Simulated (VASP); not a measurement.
# Si₂₇C₂₆: charge states: vacancy of C

Si₂₇C₂₆, defect, 53 atoms in the cell. PBE, charged point defect in a supercell; PAW potentials C, Si (PBE set).

Defect: vacancy of C; Charges run (e): 2, 1, 0, -1, -2; Atoms relaxed: yes.

## Input

INCAR.step1:
```
SYSTEM = Si27C26
PREC = Accurate
ENCUT = 600
EDIFF = 1E-7
ISMEAR = 0
SIGMA = 0.05
ALGO = Normal
LREAL = .FALSE.
LASPH = .TRUE.
NELM = 100
LWAVE = .FALSE.
LCHARG = .FALSE.
IBRION = 2
NSW = 30
ISIF = 3
EDIFFG = -0.005
KPAR = 4
```

INCAR.step2:
```
SYSTEM = Si27C26
PREC = Accurate
ENCUT = 560
EDIFF = 1E-8
ISMEAR = 0
SIGMA = 0.05
ALGO = Normal
LREAL = .FALSE.
LASPH = .TRUE.
NELM = 100
LWAVE = .FALSE.
LCHARG = .FALSE.
LEPSILON = .TRUE.
IBRION = 8
KPAR = 4
```

INCAR.step3:
```
SYSTEM = Si27C26
PREC = Accurate
ENCUT = 600
EDIFF = 1E-6
ISMEAR = 0
SIGMA = 0.05
ALGO = Normal
LREAL = .FALSE.
LASPH = .TRUE.
NELM = 100
LWAVE = .FALSE.
LCHARG = .FALSE.
IBRION = 2
NSW = 25
ISIF = 3
EDIFFG = -0.01
KPAR = 4
```

INCAR.step4, as INCAR.step3 but for:
```
- ENCUT = 600
- IBRION = 2
- NSW = 25
- ISIF = 3
- EDIFFG = -0.01
+ ENCUT = 500
```

INCAR.step5 changes the same tags again: EDIFFG = -0.01; ENCUT = 370; IBRION = 2; ISIF = 3; NSW = 25.

INCAR.step7:
```
SYSTEM = Si27C26
PREC = Accurate
ENCUT = 500
EDIFF = 1E-6
ISMEAR = 0
SIGMA = 0.05
ALGO = Normal
LREAL = Auto
LASPH = .TRUE.
NELM = 100
LWAVE = .FALSE.
LCHARG = .FALSE.
ISYM = 2
KPAR = 2
NCORE = 2
```

INCAR.step8, as INCAR.step7 but for:
```
- ISYM = 2
+ ISYM = 0
+ IBRION = 2
+ NSW = 60
+ EDIFFG = -0.04
+ NELMIN = 5
+ POTIM = 0.3
```

INCAR.step9, as INCAR.step8 but for:
```
+ NELECT = 210.0
```

INCAR.step10, as INCAR.step9 but for:
```
- NELECT = 210.0
+ ISPIN = 2
+ NUPDOWN = 1
+ NELECT = 211.0
```

INCAR.step11, as INCAR.step10 but for:
```
- NELECT = 211.0
+ NELECT = 213.0
```

INCAR.step12, as INCAR.step11 but for:
```
- ISPIN = 2
- NUPDOWN = 1
- NELECT = 213.0
+ NELECT = 214.0
```

KPOINTS.step1:
```
k-points
0
Gamma
  9 9 9
```

KPOINTS.step3:
```
k-points
0
Gamma
  11 11 11
```

KPOINTS.step5:
```
k-points
0
Gamma
  8 8 8
```

KPOINTS.step7:
```
k-points
0
Gamma
  2 2 2
```

POSCAR.step1:
```
SiC
1.0
    0.0000000000      2.1790000000      2.1790000000
    2.1790000000      0.0000000000      2.1790000000
    2.1790000000      2.1790000000      0.0000000000
Si C
1 1
Direct
    0.0000000000      0.0000000000      0.0000000000
    0.2500000000      0.2500000000      0.2500000000
```

POSCAR.step2:
```
SiC
1.0
    0.0000000000      2.1892552502      2.1892552502
    2.1892552502      0.0000000000      2.1892552502
    2.1892552502      2.1892552502      0.0000000000
Si C
1 1
Direct
    0.0000000000      0.0000000000      0.0000000000
    0.2500000000      0.2500000000      0.2500000000
```

POSCAR.step3:
```
C
1.0
    0.0000000000      1.7833700000      1.7833700000
    1.7833700000      0.0000000000      1.7833700000
    1.7833700000      1.7833700000      0.0000000000
C
2
Direct
    0.2500000000      0.2500000000      0.2500000000
    0.0000000000      0.0000000000      0.0000000000
```

POSCAR.step4:
```
C
1.0
    0.0000000000      1.7858027109      1.7858027109
    1.7858027109      0.0000000000      1.7858027109
    1.7858027109      1.7858027109      0.0000000000
C
2
Direct
    0.2500000000      0.2500000000      0.2500000000
    0.0000000000      0.0000000000      0.0000000000
```

POSCAR.step5:
```
Si
1.0
    0.0000000000      2.7218511900      2.7218511900
    2.7218511900      0.0000000000      2.7218511900
    2.7218511900      2.7218511900      0.0000000000
Si
2
Direct
    0.0000000000      0.0000000000      0.0000000000
    0.2500000000      0.2500000000      0.2500000000
```

POSCAR.step6:
```
Si
1.0
    0.0000000000      2.7340025822      2.7340025822
    2.7340025822      0.0000000000      2.7340025822
    2.7340025822      2.7340025822      0.0000000000
Si
2
Direct
    0.0000000000      0.0000000000      0.0000000000
    0.2500000000      0.2500000000      0.2500000000
```

POSCAR.step7:
```
SiC
1.0
    0.0000000000      6.5677657507      6.5677657507
    6.5677657507      0.0000000000      6.5677657507
    6.5677657507      6.5677657507      0.0000000000
Si C
27 27
Direct
    0.0000000000      0.0000000000      0.0000000000
    0.0000000000      0.0000000000      0.3333333330
    0.0000000000      0.0000000000      0.6666666670
    0.0000000000      0.3333333330      0.0000000000
    0.0000000000      0.3333333330      0.3333333330
    0.0000000000      0.3333333330      0.6666666670
    0.0000000000      0.6666666670      0.0000000000
    0.0000000000      0.6666666670      0.3333333330
    0.0000000000      0.6666666670      0.6666666670
    0.3333333330      0.0000000000      0.0000000000
    0.3333333330      0.0000000000      0.3333333330
    0.3333333330      0.0000000000      0.6666666670
    0.3333333330      0.3333333330      0.0000000000
    0.3333333330      0.3333333330      0.3333333330
    0.3333333330      0.3333333330      0.6666666670
    0.3333333330      0.6666666670      0.0000000000
    0.3333333330      0.6666666670      0.3333333330
    0.3333333330      0.6666666670      0.6666666670
    0.6666666670      0.0000000000      0.0000000000
    0.6666666670      0.0000000000      0.3333333330
    0.6666666670      0.0000000000      0.6666666670
    0.6666666670      0.3333333330      0.0000000000
    0.6666666670      0.3333333330      0.3333333330
    0.6666666670      0.3333333330      0.6666666670
    0.6666666670      0.6666666670      0.0000000000
    0.6666666670      0.6666666670      0.3333333330
    0.6666666670      0.6666666670      0.6666666670
    0.0833333330      0.0833333330      0.0833333330
    0.0833333330      0.0833333330      0.4166666670
    0.0833333330      0.0833333330      0.7500000000
    0.0833333330      0.4166666670      0.0833333330
    0.0833333330      0.4166666670      0.4166666670
    0.0833333330      0.4166666670      0.7500000000
    0.0833333330      0.7500000000      0.0833333330
    0.0833333330      0.7500000000      0.4166666670
    0.0833333330      0.7500000000      0.7500000000
    0.4166666670      0.0833333330      0.0833333330
    0.4166666670      0.0833333330      0.4166666670
    0.4166666670      0.0833333330      0.7500000000
    0.4166666670      0.4166666670      0.0833333330
    0.4166666670      0.4166666670      0.4166666670
    0.4166666670      0.4166666670      0.7500000000
    0.4166666670      0.7500000000      0.0833333330
    0.4166666670      0.7500000000      0.4166666670
    0.4166666670      0.7500000000      0.7500000000
    0.7500000000      0.0833333330      0.0833333330
    0.7500000000      0.0833333330      0.4166666670
    0.7500000000      0.0833333330      0.7500000000
    0.7500000000      0.4166666670      0.0833333330
    0.7500000000      0.4166666670      0.4166666670
    0.7500000000      0.4166666670      0.7500000000
    0.7500000000      0.7500000000      0.0833333330
    0.7500000000      0.7500000000      0.4166666670
    0.7500000000      0.7500000000      0.7500000000
```

POSCAR.step8:
```
Si27C26
1.0
    0.0000000000      6.5677657507      6.5677657507
    6.5677657507      0.0000000000      6.5677657507
    6.5677657507      6.5677657507      0.0000000000
Si C
27 26
Direct
    0.0011647800      0.0027330450      0.9980282490
    0.9991549640      0.0030527890      0.3309200320
    0.0000000000      0.0000000000      0.6666666670
    0.9967721140      0.3322827480      0.0089984940
    0.0000000000      0.3333333330      0.3333333330
    0.0000000000      0.3333333330      0.6666666670
    0.0000000000      0.6666666670      0.0000000000
    0.0000000000      0.6666666670      0.3333333330
    0.0000000000      0.6666666670      0.6666666670
    0.3354192790      0.9981728950      0.9941228110
    0.3333333330      0.0000000000      0.3333333330
    0.3333333330      0.0000000000      0.6666666670
    0.3333333330      0.3333333330      0.0000000000
    0.3333333330      0.3333333330      0.3333333330
    0.3333333330      0.3333333330      0.6666666670
    0.3333333330      0.6666666670      0.0000000000
    0.3333333330      0.6666666670      0.3333333330
    0.3333333330      0.6666666670      0.6666666670
    0.6666666670      0.0000000000      0.0000000000
    0.6666666670      0.0000000000      0.3333333330
    0.6666666670      0.0000000000      0.6666666670
    0.6666666670      0.3333333330      0.0000000000
    0.6666666670      0.3333333330      0.3333333330
    0.6666666670      0.3333333330      0.6666666670
    0.6666666670      0.6666666670      0.0000000000
    0.6666666670      0.6666666670      0.3333333330
    0.6666666670      0.6666666670      0.6666666670
    0.0859521840      0.0731319950      0.4127079380
    0.0829374610      0.0817955200      0.7470766310
    0.0848635340      0.4143599460      0.0881523240
    0.0833333330      0.4166666670      0.4166666670
    0.0782174380      0.4239294100      0.7510658110
    0.0786133110      0.7501979360      0.0886319390
    0.0854192790      0.7492539320      0.4117943860
    0.0833333330      0.7500000000      0.7500000000
    0.4186155790      0.0804099650      0.0801054470
    0.4166666670      0.0833333330      0.4166666670
    0.4167580220      0.0854040530      0.7512180700
    0.4166666670      0.4166666670      0.0833333330
    0.4166666670      0.4166666670      0.4166666670
    0.4166666670      0.4166666670      0.7500000000
    0.4206558470      0.7507917460      0.0785524080
    0.4166666670      0.7500000000      0.4166666670
    0.4166666670      0.7500000000      0.7500000000
    0.7462315950      0.0963286200      0.0794278960
    0.7490940600      0.0858532160      0.4223383060
    0.7500000000      0.0833333330      0.7500000000
    0.7613661180      0.4172376370      0.0808439020
    0.7500000000      0.4166666670      0.4166666670
    0.7500000000      0.4166666670      0.7500000000
    0.7500000000      0.7500000000      0.0833333330
    0.7500000000      0.7500000000      0.4166666670
    0.7500000000      0.7500000000      0.7500000000
```

POSCAR.step9:
```
Si27C26
1.0
    0.0000000000      6.5677657507      6.5677657507
    6.5677657507      0.0000000000      6.5677657507
    6.5677657507      6.5677657507      0.0000000000
Si C
27 26
Direct
    0.0003410800      0.0001107920      0.0000806980
    0.0000147610      0.0004617910      0.3325847980
    0.9994765250      0.9994062870      0.6671121690
    0.0000688820      0.3334137780      0.0002343700
    0.9999009240      0.3335749290      0.3335828570
    0.9997191850      0.3337738510      0.6666143360
    0.9997046900      0.6674720620      0.9991045840
    0.9998187680      0.6667361360      0.3333720000
    0.9994270860      0.6675021770      0.6671675430
    0.3339732200      0.0001921040      0.9993922200
    0.3336040630      0.9996858640      0.3331457470
    0.3334218990      0.0000437340      0.6661293310
    0.3338132780      0.3336267400      0.9996957620
    0.3333114330      0.3335440670      0.3332349130
    0.3336730900      0.3336494460      0.6664662180
    0.3338362520      0.6667879980      0.9993548550
    0.3335591380      0.6667121500      0.3332047130
    0.3338163080      0.6665613720      0.6662672900
    0.6678265980      0.9994895700      0.9990168620
    0.6664316510      0.0000654840      0.3332849390
    0.6675962890      0.9997474020      0.6669048180
    0.6666625120      0.3338823960      0.9998788490
    0.6665516290      0.3339463170      0.3335795900
    0.6667538570      0.3339555010      0.6666927550
    0.6676470380      0.6677707200      0.9990939470
    0.6667516480      0.6666916080      0.3335305420
    0.6665566680      0.6670749670      0.6663846370
    0.0839837850      0.0840176680      0.4155183900
    0.0838565430      0.0841475090      0.7495899160
    0.0842384830      0.4158998480      0.0840060310
    0.0833060700      0.4168704660      0.4167143240
    0.0840593700      0.4157765590      0.7498408520
    0.0843173650      0.7497068750      0.0837607760
    0.0839446000      0.7499903880      0.4155274260
    0.0837349310      0.7500010420      0.7497154610
    0.4162175120      0.0840285210      0.0835666370
    0.4165685000      0.0834688130      0.4162774420
    0.4160936210      0.0840727440      0.7491047010
    0.4167932660      0.4168921440      0.0832358790
    0.4166831750      0.4168933130      0.4166052520
    0.4168837440      0.4165952140      0.7500607410
    0.4160590610      0.7499457420      0.0836081690
    0.4167847790      0.7500013950      0.4162753620
    0.4165949180      0.7503872920      0.7496171830
    0.7499006570      0.0843114940      0.0836780810
    0.7496410770      0.0843810470      0.4153499710
    0.7501153340      0.0838506540      0.7496825730
    0.7497308440      0.4162829380      0.0840241900
    0.7502266790      0.4167701790      0.4167635850
    0.7500369310      0.4171570460      0.7501896310
    0.7503612640      0.7501413100      0.0833794790
    0.7501244870      0.7503650720      0.4164050500
    0.7500534280      0.7504342770      0.7497095320
```

Commands (each step's output is kept before the next begins):
```
cat potpaw_PBE.64/Si/POTCAR potpaw_PBE.64/C/POTCAR > POTCAR
cp INCAR.step1 INCAR
cp KPOINTS.step1 KPOINTS
cp POSCAR.step1 POSCAR
mpirun -np 4 vasp_std > vasp.out
rm WAVECAR CHG
cp INCAR.step2 INCAR
cp POSCAR.step2 POSCAR
mpirun -np 4 vasp_std > vasp.out
cat potpaw_PBE.64/C/POTCAR > POTCAR
rm WAVECAR CHG
cp INCAR.step3 INCAR
cp KPOINTS.step3 KPOINTS
cp POSCAR.step3 POSCAR
mpirun -np 4 vasp_std > vasp.out
rm WAVECAR CHG
cp INCAR.step4 INCAR
cp POSCAR.step4 POSCAR
mpirun -np 4 vasp_std > vasp.out
cat potpaw_PBE.64/Si/POTCAR > POTCAR
rm WAVECAR CHG
cp INCAR.step5 INCAR
cp KPOINTS.step5 KPOINTS
cp POSCAR.step5 POSCAR
mpirun -np 4 vasp_std > vasp.out
rm WAVECAR CHG
cp INCAR.step4 INCAR
cp POSCAR.step6 POSCAR
mpirun -np 4 vasp_std > vasp.out
cat potpaw_PBE.64/Si/POTCAR potpaw_PBE.64/C/POTCAR > POTCAR
rm WAVECAR CHG
cp INCAR.step7 INCAR
cp KPOINTS.step7 KPOINTS
cp POSCAR.step7 POSCAR
mpirun -np 4 vasp_std > vasp.out
rm WAVECAR CHG
cp INCAR.step8 INCAR
cp POSCAR.step8 POSCAR
mpirun -np 4 vasp_std > vasp.out
rm WAVECAR CHG
cp INCAR.step9 INCAR
cp POSCAR.step9 POSCAR
mpirun -np 4 vasp_std > vasp.out
rm WAVECAR CHG
cp INCAR.step10 INCAR
mpirun -np 4 vasp_std > vasp.out
rm WAVECAR CHG
cp INCAR.step11 INCAR
mpirun -np 4 vasp_std > vasp.out
rm WAVECAR CHG
cp INCAR.step12 INCAR
mpirun -np 4 vasp_std > vasp.out
```

## Result

- Host's gap on the mesh run (eV): 1.51
- Host's energy of formation (eV/atom): -0.268

Formation energy at the valence top, Si-rich:

| Charge | Uncorrected (eV) | Point-charge term (eV) | Alignment term (eV) | Corrected (eV) | Carrier in a band |
|---|---|---|---|---|---|
| 0 | 3.46 | 0.00 | 0.00 | 3.46 | electron |
| +2 | 1.12 | 0.96 | -0.48 | 1.60 | none |
| +1 | 2.24 | 0.24 | -0.19 | 2.29 | electron |
| -1 | 5.22 | 0.24 | 0.09 | 5.55 | electron |
| -2 | 7.01 | 0.96 | 0.07 | 8.05 | electron |

Transition levels (eV over the valence top):

| From | To | Level | Uncorrected |
|---|---|---|---|
| +2 | +1 | 0.69 | 1.12 |
| +1 | 0 | 1.17 | 1.23 |

Supercell on the primitive cell's vectors: (3 0 0), (0 3 0), (0 0 3).

Limits: PBE's gap of the host is below the measured one, so levels near the band edges can shift or sink into the bands; one value given alone is for the Si-rich limit; a level within 0.4 eV of a band edge (1.17 eV under PBE) can belong to a shallow state that reaches beyond this cell, and then its depth isn't real; charges with an even number of electrons were run without spin, so a state with unpaired spins would lie lower than given; in charge 0, +1, -1, -2 the highest filled or the lowest empty level touches a band edge of the host, so the charge may be shallow there, or its level may have sunk into the band, and the corrections, made for a charge bound to the defect, may not hold; in charge +2 the potential far from the defect is uneven by over 0.1 eV, so the cell is small for it.

VASP 6.6.1 took 6742 s on 4 cores (Intel Xeon 6975P-C (Granite Rapids)), a shared host.
